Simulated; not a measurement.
**Band table of AlN (rocksalt type)**

```xyz
2
Lattice="0.0000 1.9776 1.9776 1.9776 0.0000 1.9776 1.9776 1.9776 0.0000" Properties=species:S:1:pos:R:3 pbc="T T T"
Al    0.0000    0.0000    0.0000
N     1.9776    1.9776    1.9776
```

The cell comes from a relaxation on PAW files under the same functional, begun from a prototype that needn't be the stable phase.

Computed with an electronic-structure code; functional r²SCAN, scalar-relativistic. Settings: a Γ-centred 15×15×15 k mesh, Fermi–Dirac smearing of 0.05 eV, no spin polarisation. Methods: LAPW: all electrons, basis error target 1 meV/atom.

This run: volume at 0.94 of the series' base cell.

Path points, in fractions of the reciprocal vectors: Γ (0.000, 0.000, 0.000), X (0.500, 0.000, 0.500), U (0.625, 0.250, 0.625), K (0.375, 0.375, 0.750), L (0.500, 0.500, 0.500), W (0.500, 0.250, 0.750). The distance column jumps between branches of the path. Levels in eV from the valence-band top; bands 6 to 11, counted from the lowest band of the run. The gap is 5.91 eV, the pressure 19.43 GPa.

```
# k(1/Å) point b6 b7 b8 b9 b10 b11
0.000 Γ -19.04 0.00 0.00 0.00 7.53 13.20
0.199 - -18.92 -0.40 -0.17 -0.17 7.90 12.45
0.397 - -18.57 -1.40 -0.61 -0.61 8.78 10.99
0.596 - -18.02 -2.68 -1.19 -1.19 9.53 9.64
0.794 - -17.28 -4.07 -1.79 -1.79 8.26 9.48
0.993 - -16.41 -5.44 -2.33 -2.33 7.24 8.30
1.191 - -15.51 -6.68 -2.73 -2.73 6.51 7.16
1.390 - -14.77 -7.63 -2.99 -2.99 6.06 6.42
1.589 X -14.45 -8.01 -3.07 -3.07 5.91 6.17
1.659 - -14.45 -7.99 -3.15 -3.06 5.98 6.23
1.729 - -14.44 -7.95 -3.38 -3.04 6.10 6.48
1.799 - -14.43 -7.88 -3.71 -3.00 6.20 6.96
1.869 - -14.41 -7.77 -4.12 -2.94 6.33 7.58
1.940 - -14.40 -7.64 -4.57 -2.86 6.49 8.30
2.010 - -14.40 -7.48 -5.02 -2.77 6.68 9.07
2.080 - -14.41 -7.30 -5.45 -2.67 6.89 9.87
2.150 U -14.43 -7.08 -5.84 -2.55 7.14 10.65
3.123 K -14.43 -7.08 -5.84 -2.55 7.14 10.65
3.334 - -14.71 -6.63 -6.28 -2.13 8.04 12.42
3.544 - -15.32 -6.68 -5.28 -1.65 9.10 12.53
3.755 - -16.18 -6.05 -4.11 -1.16 10.06 11.67
3.965 - -17.09 -4.91 -2.88 -0.72 10.20 11.13
4.176 - -17.90 -3.47 -1.72 -0.38 9.57 11.07
4.387 - -18.52 -1.92 -0.78 -0.16 8.74 11.59
4.597 - -18.90 -0.58 -0.20 -0.04 7.92 12.56
4.808 Γ -19.04 0.00 0.00 0.00 7.53 13.20
4.980 - -18.95 -0.43 -0.06 -0.06 7.80 12.79
5.152 - -18.69 -1.55 -0.22 -0.22 8.33 12.15
5.324 - -18.27 -3.01 -0.45 -0.45 8.56 12.12
5.496 - -17.70 -4.60 -0.69 -0.69 8.31 12.82
5.668 - -17.03 -6.15 -0.93 -0.93 7.93 13.28
5.840 - -16.34 -7.51 -1.11 -1.11 7.61 12.86
6.012 - -15.75 -8.51 -1.23 -1.23 7.42 12.58
6.184 L -15.51 -8.89 -1.27 -1.27 7.35 12.49
6.324 - -15.48 -8.83 -1.53 -1.32 7.60 12.15
6.465 - -15.37 -8.65 -2.21 -1.49 8.22 11.41
6.605 - -15.19 -8.35 -3.11 -1.78 8.99 10.67
6.745 - -14.98 -7.95 -4.04 -2.20 9.77 10.11
6.886 - -14.73 -7.47 -4.90 -2.73 9.79 10.50
7.026 - -14.51 -6.94 -5.59 -3.33 9.70 11.19
7.167 - -14.34 -6.44 -6.04 -3.87 9.75 11.79
7.307 W -14.28 -6.20 -6.20 -4.13 9.80 12.06
7.406 - -14.29 -6.61 -5.75 -4.10 9.57 11.02
7.506 - -14.31 -6.97 -5.27 -3.99 9.02 9.97
7.605 - -14.34 -7.28 -4.77 -3.83 8.34 8.94
7.704 - -14.37 -7.54 -4.28 -3.64 7.66 7.99
7.803 - -14.40 -7.75 -3.82 -3.43 7.05 7.15
7.903 - -14.43 -7.89 -3.43 -3.25 6.49 6.58
8.002 - -14.45 -7.98 -3.17 -3.12 6.06 6.27
8.101 X -14.45 -8.01 -3.07 -3.07 5.91 6.17
```

The run behind this (2 atoms in its input) took 10 s on one thread of Intel Xeon Platinum 8488C (Sapphire Rapids), with a peak memory of 0.4 GiB. Launch command: `dft run input.yaml --threads 1 --pin off --max-ram 2048MiB --backend cpu --events-out ev --progress --plain --runs-dir out`. The host was shared with other jobs. The program was a development build.
